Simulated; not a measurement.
How long does this run take?

```yaml
crystal:
  lattice:
    - [-3.37, 3.37, 3.3026]
    - [3.37, -3.37, 3.3026]
    - [3.37, 3.37, -3.3026]
  atoms:
    - { symbol: Zr, position: [0.25, 0.625, 0.375] }
    - { symbol: Zr, position: [0.375, 0.25, 0.625] }
    - { symbol: Zr, position: [0.75, 0.875, 0.125] }
    - { symbol: Zr, position: [0.125, 0.75, 0.875] }
    - { symbol: Zr, position: [0.625, 0.375, 0.25] }
    - { symbol: Zr, position: [0.875, 0.125, 0.75] }
    - { symbol: "N", position: [0.1374207936, 0.1374207936, 0.1374207936] }
    - { symbol: "N", position: [0.8625792064, 0.5, 0.0] }
    - { symbol: "N", position: [0.5, 0.0, 0.3625792064] }
    - { symbol: "N", position: [0.0, 0.8625792064, 0.5] }
    - { symbol: "N", position: [0.3625792064, 0.5, 0.0] }
    - { symbol: "N", position: [0.6374207936, 0.6374207936, 0.6374207936] }
    - { symbol: "N", position: [0.0, 0.3625792064, 0.5] }
    - { symbol: "N", position: [0.5, 0.0, 0.8625792064] }
kpoints:
  mp_grid: { grid: [6, 6, 6] }
scf:
  occupations: { method: fermi_dirac, width: 0.02 }
hamiltonian:
  xc: pbe
  pseudopotentials: { kind: paw }
output:
  forces: true
  stress: true
  populations: true
  efg:
    quadrupole_moments_barn: { Zr: -0.176, "N": 0.02044 }
    contact_densities: true
relax:
  f_tol: 0.02
  max_steps: 60
```

```sh
dft run input.yaml --threads 4 --pin off --max-ram 8192MiB --backend cpu --events-out ev --progress --plain --runs-dir out
```

It runs on 4 threads of Intel Xeon Platinum 8259CL CPU @ 2.50GHz (Skylake/Cascade Lake) (x86_64; 16 cores open to the job, memory cap 8.0 GiB, no GPU), a shared host with a load of 0.6 a core.

Q: Estimate the wall time and the peak memory.

A: About 33 s of wall time (2 min of CPU time) and 0.82 GiB. The run holds 112 valence electrons in 70 bands, about 2955 plane waves a k-point and 30 irreducible k-points, and took 26 SCF iterations, over 5 ionic steps. Times on a shared host vary by tens of per cent.
